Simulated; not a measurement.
**What a trial cell of AlH₃ relaxes into**

All numbers below come from DFT PBE, scalar-relativistic, plane waves, PAW. Cutoff 420 eV, Gaussian smearing, Γ-centred meshes. Cell and atoms relax first on a coarse mesh and then on a converged one. In between, the cell is made exact in the group found at 0.06 Å. The steps can't lower the symmetry of their start. No spin polarisation.

The guess for AlH₃ was made by a generator: 6-connected net, bridging atoms on its edges (I4_1/amd, No. 141). The dimensions are guesses.

```cif
data_structure
_symmetry_space_group_name_H-M 'I4_1/amd:1'
_symmetry_Int_Tables_number 141
_cell_length_a 6.4252
_cell_length_b 6.4252
_cell_length_c 3.5075
_cell_angle_alpha 90.000
_cell_angle_beta 90.000
_cell_angle_gamma 90.000
_cell_volume 144.80
loop_
_atom_site_label
_atom_site_type_symbol
_atom_site_symmetry_multiplicity
_atom_site_Wyckoff_symbol
_atom_site_fract_x
_atom_site_fract_y
_atom_site_fract_z
_atom_site_occupancy
Al1 Al 4 a 0.00000 0.00000 0.00000 1
H1 H 4 b 0.00000 0.00000 0.50000 1
H2 H 8 c 0.25000 0.50000 0.37500 1
```

Formation energies are uncorrected and refer to the elements' standard structures at the same level (H₂ as a molecule).

Q: Where does the relaxation end?

A: The symmetry stays I4_1/amd (No. 141). The volume per atom grows by 9.7 %, from 9.1 to 9.9 Å³. The shortest distance goes from 1.67 Å (Al–H) to 1.69 Å (Al–H). The energy falls by about 0.04 eV/atom (the start's value is from the coarse mesh). Conventional cell: a = 6.855 Å, c = 3.381 Å. Al has 6 H at 1.69–1.77 Å; H on a site of symmetry -4m2 is surrounded by 2 Al at 1.69 Å and 4 H at 2.13 Å; H on a site of symmetry 2/m has 2 Al at 1.77 Å and 2 H at 2.13 Å.

```yaml
crystal:
  lattice:
    - [-3.42764, 3.42764, 1.69056]
    - [3.42764, -3.42764, 1.69056]
    - [3.42764, 3.42764, -1.69056]
  atoms:
    - { symbol: Al, position: [0.00000, 0.00000, 0.00000] }
    - { symbol: Al, position: [0.75000, 0.25000, 0.50000] }
    - { symbol: H, position: [0.50000, 0.50000, 0.00000] }
    - { symbol: H, position: [0.87500, 0.62500, 0.75000] }
    - { symbol: H, position: [0.87500, 0.12500, 0.25000] }
    - { symbol: H, position: [0.87500, 0.12500, 0.75000] }
    - { symbol: H, position: [0.37500, 0.12500, 0.25000] }
    - { symbol: H, position: [0.25000, 0.75000, 0.50000] }
```

Q: Give its energy and gap.

A: The energy over the elements is +0.132 eV/atom. The gap on the 10×10×10 mesh of the 8-atom cell is 1.29 eV.

It can't be a ground state, since the elements alone are lower.

The last run used Gaussian smearing of 0.02 eV. Kohn–Sham gaps at this level usually fall short of measured ones. With hydrogen, zero-point motion can shift formation energies by some tens of meV/atom. Symmetry constrained the relaxation, so the result can be a saddle point. In all, the 3 runs took 24 s on 1 thread of Arm Neoverse V2 (shared host).
